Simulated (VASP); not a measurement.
Runs of VASP 6.6.1 on TiGe. It takes space group F-43m (No. 216, cubic). The conventional cell has a = 6.484 Å, b = 6.484 Å, c = 6.484 Å, α = 90.00°, β = 90.00°, γ = 90.00°. Ti (site symmetry -43m) is surrounded by 4 Ge at 2.81 Å. Around Ge (site symmetry -43m) lie 4 Ti at 2.81 Å. The cell comes from a database or a generator and needn't be the stable form of this composition.

```tsv
task	cell	k mesh	cutoff (eV)	smearing	gap on the mesh (eV)	pressure (GPa)
relaxation of cell and atoms	relaxed	6 × 6 × 6	600	gaussian 0.1 eV	0.15	0.1
single point	F-43m, 34.07 Å³/atom	6 × 6 × 6	520	gaussian 0.1 eV	0.42	-11.5
single point	F-43m, 23.91 Å³/atom	10 × 10 × 10	520	gaussian 0.01 eV	0.15	0.1
single point	F-43m, 23.91 Å³/atom	6 × 6 × 6	520	gaussian 0.1 eV	(a)	0.0
relaxation of cell and atoms	relaxed	10 × 10 × 10	600	gaussian 0.01 eV	0.15	0.0
```

Alike in all rows: level PBEsol; potentials or basis VASP PAW PBE potentials, release 64 (Ti_sv, Ge_d); no spin polarisation.

Problem. Estimate the missing entries.

Solution. (a) 0.16.

Caveats: the PAW data sets were made with another functional, which shifts forces and pressure a little; the volume moved by over 15 % at a fixed basis, so the end points are rough (some runs); the relaxation stopped at its first step, so nothing moved (some runs).

A k mesh can miss the band edges, and the runs leave out spin-orbit coupling on Ge.

Wall times with 2 atoms in the input: PBEsol single point (3 runs), 15 to 37 s each; PBEsol cell relaxation (2 runs), 47 to 84 s each. They ran on one MPI rank of Intel Xeon Platinum 8488C (Sapphire Rapids). Launch command: `mpirun -np 1 vasp_std > vasp.out`. The times give a sense of scale, and aren't a controlled comparison. The hosts were shared with other jobs.
